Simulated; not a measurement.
The calculation used DFT PBE, scalar-relativistic, plane waves, PAW. Settings: cutoff 420 eV, Γ-centred meshes spaced at most about 0.3 Å⁻¹, and about 0.25 Å⁻¹ or finer for metals (2π included), Gaussian smearing. No spin polarisation.

These are static total energies at zero pressure.

Question: Which of these relaxed structures of InGaN2 is the lowest in energy?
A.

```
CELL_PARAMETERS angstrom
3.20380 0.00000 0.00000
0.00000 3.20380 0.00000
0.00000 0.00000 4.51774
ATOMIC_POSITIONS crystal
In 0.50000 0.50000 0.00000
Ga 0.00000 0.00000 0.50000
N 0.00000 0.00000 0.00000
N 0.50000 0.50000 0.50000
```

B.

```
CELL_PARAMETERS angstrom
1.69599 0.97918 5.57652
-1.69599 0.97918 5.57652
0.00000 -1.95836 5.57652
ATOMIC_POSITIONS crystal
In 0.04483 0.04483 0.04483
Ga 0.54428 0.54428 0.54428
N 0.42816 0.42816 0.42816
N 0.91378 0.91378 0.91378
```

Answer: B. The other, A, lies 0.38 eV/atom higher. Forms: B R3m; A P4/mmm. Counting N atoms around Ga and In (those within 1.25 times the shortest such distance or 1.15 times the sum of covalent radii): B has In 4, Ga 4; A has In 6, Ga 6. Both come from invented guesses. Shaken at random and relaxed again, B came back. The lowest form computed isn't among them: it has the chalcopyrite type, space group I-42d (No. 122), 13.7 Å³/atom and lies 51 meV/atom below the best shown.

Cells without such a test can be saddle points. Some structure types and database cells were kept out of the candidates from the start, so a known form may be missing.
